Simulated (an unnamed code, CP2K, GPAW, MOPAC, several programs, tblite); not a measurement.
# What each method gives for CdI2 (3R-MoS2 type)

CdI2 (3R-MoS2 type), relaxed with r2SCAN+rVV10 in the unnamed code, was computed with several methods. The symmetry is R3m (No. 160, trigonal); a = 4.127 Å, c = 21.726 Å in the conventional setting, 35.61 Å³ an atom. Cd has 6 I at 3.04 Å; I has 3 Cd at 3.04 Å. No spin polarisation. The prototype was imposed, so other structures may be more stable.

```cif
data_structure
_symmetry_space_group_name_H-M 'R3m:H'
_symmetry_Int_Tables_number 160
_cell_length_a 4.1270
_cell_length_b 4.1270
_cell_length_c 21.7258
_cell_angle_alpha 90.000
_cell_angle_beta 90.000
_cell_angle_gamma 120.000
_cell_volume 320.46
loop_
_atom_site_label
_atom_site_type_symbol
_atom_site_symmetry_multiplicity
_atom_site_Wyckoff_symbol
_atom_site_fract_x
_atom_site_fract_y
_atom_site_fract_z
_atom_site_occupancy
Cd1 Cd 3 a 0.00000 0.00000 0.00004 1
I1 I 3 a 0.33333 0.66667 0.08677 1
I2 I 3 a 0.00000 0.00000 0.24653 1
```

Gaps and times are for a single point on this cell; volume and bulk modulus come from each method's own relaxation or energy curve at fixed shape, which is too stiff where a cell has free coordinates or axes. Times are rough, from shared hosts (Arm Neoverse V1), and each method has its own mesh and cell size. A double dagger marks a value from a curve with shape and coordinates held. A star marks a curve whose lowest point is an end point. PM6 (MOPAC), PM7 (MOPAC), GFN1-xTB (tblite), GFN2-xTB (tblite) treat a cluster of cells at its zone centre, which samples few k points: where these miss a band edge, the gap comes out too large for that reason alone. Gaps from k meshes are read at a limited set of points (mesh, symmetry points, PBE's band edges), so each method's own least gap may be somewhat smaller. xTB and the PM methods were fitted mostly to molecules, and can miss a solid's gap by electronvolts. Minimal bases can be far off for gaps. Curves at held shape can't give the bulk modulus of a layered or molecular crystal, so none is listed. GLLB-SC's gap includes the derivative discontinuity. d marks a direct gap, i an indirect one (no mark: not told apart), a dash a value that wasn't computed or didn't pass its checks.

| method | kind | gap (eV) | own volume (Å³/atom) | bulk modulus (GPa) | atoms computed | processor time |
| --- | --- | --- | --- | --- | --- | --- |
| light PBE (260 eV and a coarse mesh) | light plane-wave | 1.70 i | – | – | 3 | 3.2 s |
| GFN1-xTB (tblite) | tight binding | 2.53 | 38.30‡ | – | 81 | |
| GFN2-xTB (tblite) | tight binding | 3.52 | 39.86*‡ | – | 81 | |
| PBE/single zeta (GPAW) | small basis | 1.76 i | – | – | 3 | |
| PM6 (MOPAC) | semi-empirical | 3.73 | – | – | 81 | |
| PM7 (MOPAC) | semi-empirical | 5.83 | 36.11‡ | – | 81 | |
| PBE/SZV (CP2K) | small basis | 1.99 i | – | – | 3 | |
| PBE | semilocal | 1.71 i | – | – | 3 | 22 s |
| PBE/DZVP (CP2K) | small basis | 1.75 i | 38.12‡ | – | 3 | |
| r2SCAN | semilocal | 2.10 i | – | – | 3 | 60 s |
| GLLB-SC (GPAW) | model potential | 2.69 | – | – | 3 | |

Against r2SCAN (2.10 eV) and with closed or daggered gaps left aside, the nearest gap at the points sampled is that of PBE/SZV (CP2K) (-0.11 eV) and the farthest that of PM7 (MOPAC) (+3.73 eV). r2SCAN is only a yardstick of convenience: semilocal gaps usually lie below measured ones, which GLLB-SC and hybrids aim to mend.

No spin-orbit coupling is included; it can move band edges with weight on the heavy atoms by tenths of an eV.
